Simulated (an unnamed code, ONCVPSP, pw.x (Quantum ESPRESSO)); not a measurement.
## pw.x on bcc Si: one setting changed

Potential: optimised norm-conserving Vanderbilt (ONCV), ONCVPSP 4.0.1.1 (patched build), PBE; core [Ne], reference 3s2 3p2; waves: 3s: rc 2.00 bohr, ncon 4, nbas 7, qcut 4.1 1/bohr, 2 projectors, debl 3.6 Ha; 3p: rc 2.40 bohr, ncon 4, nbas 8, qcut 4.1 1/bohr, 2 projectors, debl 3.2 Ha; d scattering state at 0.03 Ha: rc 1.85 bohr, ncon 3, nbas 6, qcut 5.2 1/bohr, 2 projectors, debl 2.8 Ha; local part: polynomial inside 1.75 bohr (lpopt 3, dvloc0 3 Ha); core correction: polynomial model core, fcfact 0.55.

The reference run (k-mesh 15³, cutoffs 50/200 Ry, Fermi–Dirac 0.01 Ry, mixing_beta 0.4, conv_thr 1e-9, no spin) gives 0.60 GPa at 14.593 Å³/atom, where all-electron LAPW gives 0.35 GPa. This run, with its own iteration cap, changes degauss to 0.02.

```
&control
  calculation='scf', prefix='x', pseudo_dir='./', outdir='./tmp', tstress=.true., disk_io='none'
/
&system
  ibrav=0, nat=1, ntyp=1, ecutwfc=50, ecutrho=200, nbnd=9,
  occupations='smearing', smearing='fd', degauss=0.02
/
&electrons
  conv_thr=1e-09, mixing_beta=0.4, electron_maxstep=50
/
ATOMIC_SPECIES
Si 1.0 Si.UPF
CELL_PARAMETERS angstrom
  -1.53943562 1.53943562 1.53943562
  1.53943562 -1.53943562 1.53943562
  1.53943562 1.53943562 -1.53943562
ATOMIC_POSITIONS crystal
Si 0.0000 0.0000 0.0000
K_POINTS automatic
15 15 15 0 0 0
```

```bash
pw.x < Si.scf.in > Si.scf.out
```

Task: How does the run end?

Result: It converges in 6 iterations; the free energy moves by -39.2 meV/atom and the pressure by +0.29 GPa. In a metal, with Fermi–Dirac smearing, F lies below its zero-width value by a term in the square of the width.

```
Message from routine setup:
     using ibrav=0 with symmetry is DISCOURAGED, use correct ibrav instead
     lattice parameter (alat)  =       5.0387  a.u.
     unit-cell volume          =      98.4784 (a.u.)^3
     number of electrons       =         4.00
     number of Kohn-Sham states=            9
     kinetic-energy cutoff     =      50.0000  Ry
     charge density cutoff     =     200.0000  Ry
     scf convergence threshold =      1.0E-09
     Exchange-correlation= PBE
     number of k points=   120  Fermi-Dirac smearing, width (Ry)=  0.0200
     iteration #  1     ecut=    50.00 Ry     beta= 0.40
     total energy              =     -10.91915284 Ry
     estimated scf accuracy    <       0.00363790 Ry
     iteration #  2     ecut=    50.00 Ry     beta= 0.40
     total energy              =     -10.91875750 Ry
     estimated scf accuracy    <       0.00110193 Ry
     iteration #  3     ecut=    50.00 Ry     beta= 0.40
     total energy              =     -10.91882548 Ry
     estimated scf accuracy    <       0.00000538 Ry
     iteration #  4     ecut=    50.00 Ry     beta= 0.40
     total energy              =     -10.91882758 Ry
     estimated scf accuracy    <       0.00000002 Ry
     iteration #  5     ecut=    50.00 Ry     beta= 0.40
     total energy              =     -10.91882763 Ry
     estimated scf accuracy    <          3.8E-09 Ry
     iteration #  6     ecut=    50.00 Ry     beta= 0.40
     the Fermi energy is    10.4820 ev
!    total energy              =     -10.91882763 Ry
     estimated scf accuracy    <          6.5E-10 Ry
     smearing contrib. (-TS)   =      -0.00782294 Ry
     The total energy is F=E-TS. E is the sum of the following terms:
     one-electron contribution =       4.72053570 Ry
     hartree contribution      =       0.02949424 Ry
     xc contribution           =      -5.65321414 Ry
     ewald contribution        =     -10.00782050 Ry
     convergence has been achieved in   6 iterations
          total   stress  (Ry/bohr**3)                   (kbar)     P=        8.89
     Message from routine punch:
     Nothing written, as per user request (disk_io='none')
```

The run took about 12 s on one core of a shared host (Neoverse-N1, 64 threads, 124 GiB, load 59).

The version of Quantum ESPRESSO was 7.5.
